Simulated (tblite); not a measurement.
# How the settings of tblite move a run on MgI2

Simulated with tblite 0.8.0. This is a test of settings. The cell was built from a prototype and was relaxed with r2SCAN in plane waves (unnamed code). Not every such cell is a known phase. All runs are without spin polarisation.

It is cubic, Fm-3m (No. 225); conventional cell a = 7.511 Å, 35.32 Å³ an atom. Around Mg lie 8 I at 3.25 Å; around I lie 4 Mg at 3.25 Å.

The base run uses GFN2-xTB on a cluster of 96 atoms.

```python
import json
from ase import Atoms
from ase.build import make_supercell
from ase.units import Bohr, GPa, Hartree
from tblite.interface import Calculator

atoms = Atoms(['Mg', 'I', 'I'],
              cell=[[0.0, 3.75572059, 3.75572059], [3.75572059, 0.0, 3.75572059], [3.75572059, 3.75572059, 0.0]],
              scaled_positions=[[0.0, 0.0, 0.0], [0.25, 0.25, 0.25], [0.75, 0.75, 0.75]],
              pbc=True)
cluster = make_supercell(atoms, [[-2, 2, 2], [2, -2, 2], [2, 2, -2]])
calc = Calculator('GFN2-xTB', cluster.numbers, cluster.positions / Bohr, lattice=cluster.cell[:] / Bohr, periodic=cluster.pbc)
calc.set('temperature', 0.02 / Hartree)
calc.set('max-iter', 150)
res = calc.singlepoint()
levels = res.get('orbital-energies') * Hartree
nv = round(res.get('orbital-occupations').sum() / 2)
cells = len(cluster) // len(atoms)
out = {'energy_per_cell': res.get('energy') * Hartree / cells, 'homo': levels[nv - 1], 'lumo': levels[nv],
       'stress': (-res.get('virial') * Hartree / cluster.get_volume() / GPa).tolist(), 'charges': res.get('charges')[:len(atoms)].tolist(), 'electrons': 2 * nv / cells}
json.dump(out, open('results.json', 'w'))
for key, value in out.items():
    print(key, value)
```

Command: `python run.py`. It took 12 s on 1 thread of Arm Neoverse V1, on a shared host, peak memory 0.19 GiB.

It converged with a gap of 1.88 eV and a pressure of 3.89 GPa (positive in compression). xTB was fitted to molecules, so gaps, charges and pressures of solids can be far off.

Each further run moved one setting: accuracy (scale of the thresholds); method (Hamiltonian); mixer-damping (damping of the charge mixer); cluster (size of the cluster in conventional cells). Changes are from the base run, which isn't itself converged in every setting; energies of another Hamiltonian, functional, basis or charge aren't compared, and those at a high electronic temperature are mostly its entropy term.

```json
{"setting": "accuracy = 10.0", "how it ended": "converged", "gap change (eV)": "0.00", "energy change (meV/atom)": "0.0", "pressure change (GPa)": "0.00", "time (s)": "12"}
{"setting": "method = IPEA1-xTB", "how it ended": "converged", "gap change (eV)": "-1.88", "energy change (meV/atom)": "–", "pressure change (GPa)": "-8.02", "time (s)": "4.9"}
{"setting": "accuracy = 0.01", "how it ended": "converged", "gap change (eV)": "0.00", "energy change (meV/atom)": "0.0", "pressure change (GPa)": "0.00", "time (s)": "14"}
{"setting": "mixer-damping = 1.0 (poor on purpose)", "how it ended": "converged", "gap change (eV)": "0.00", "energy change (meV/atom)": "0.0", "pressure change (GPa)": "0.00", "time (s)": "12"}
{"setting": "cluster = 1x1x1 (poor on purpose)", "how it ended": "converged", "gap change (eV)": "-0.13", "energy change (meV/atom)": "378.1", "pressure change (GPa)": "4.31", "time (s)": "1.5"}
```

accuracy = 10.0 changes nothing that matters here. accuracy = 0.01 changes nothing that matters here. mixer-damping = 1.0 changes nothing that matters here.

No spin-orbit coupling is included; it can move band edges with weight on the heavy atoms by tenths of an eV.
